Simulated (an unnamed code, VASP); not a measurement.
AlN in VASP and in the unnamed code

```
Al N
1.0
     0.00000    2.15443    2.15443
     2.15443    0.00000    2.15443
     2.15443    2.15443    0.00000
Al N
1 1
Direct
  0.00000 0.00000 0.00000
  0.50000 0.50000 0.50000
```

Alike in both runs: task relaxation of cell and atoms; functional LDA; k mesh 15 × 15 × 15; occupations fermi-dirac, width 0.1 eV; no spin polarisation.

```csv
,VASP,unnamed code
version,VASP 6.6.1,unnamed code
potentials or method,"VASP PAW LDA potentials, release 64 (Al, N)","PAW with the unnamed code's default frozen-core files, scalar-relativistic"
plane-wave cutoff (eV),600,420
valence electrons in the cell,8,8
```

```tsv
	VASP	unnamed code	unnamed code less VASP
relaxed volume (Å³/atom)	8.08	8.07	-0.013
relaxed cell length with the largest relative difference (Å)	2.838	2.836	-0.0015
energy change over the relaxation (meV/atom)	-276	-279	-2.9
```

Caveats: the volume moved by over 15 % (VASP). A k mesh can miss the band edges.

How long it took:

|  | VASP | unnamed code |
| --- | --- | --- |
| wall time | not given | 11 s |
| run on | 1 core | 1 thread |
| processor | Intel Xeon Platinum 8488C (Sapphire Rapids) | Arm Neoverse V1 |
| launch command | `mpirun -np 1 vasp_std > vasp.out` | `dft run input.yaml --threads 1 --pin off --max-ram 2048MiB --backend cpu --events-out ev --progress --plain --runs-dir out` |

Each run was timed once on a host shared with other jobs, which can slow it. The unnamed code's time covers its whole relaxation, of 8 steps. The unnamed code was a development build.
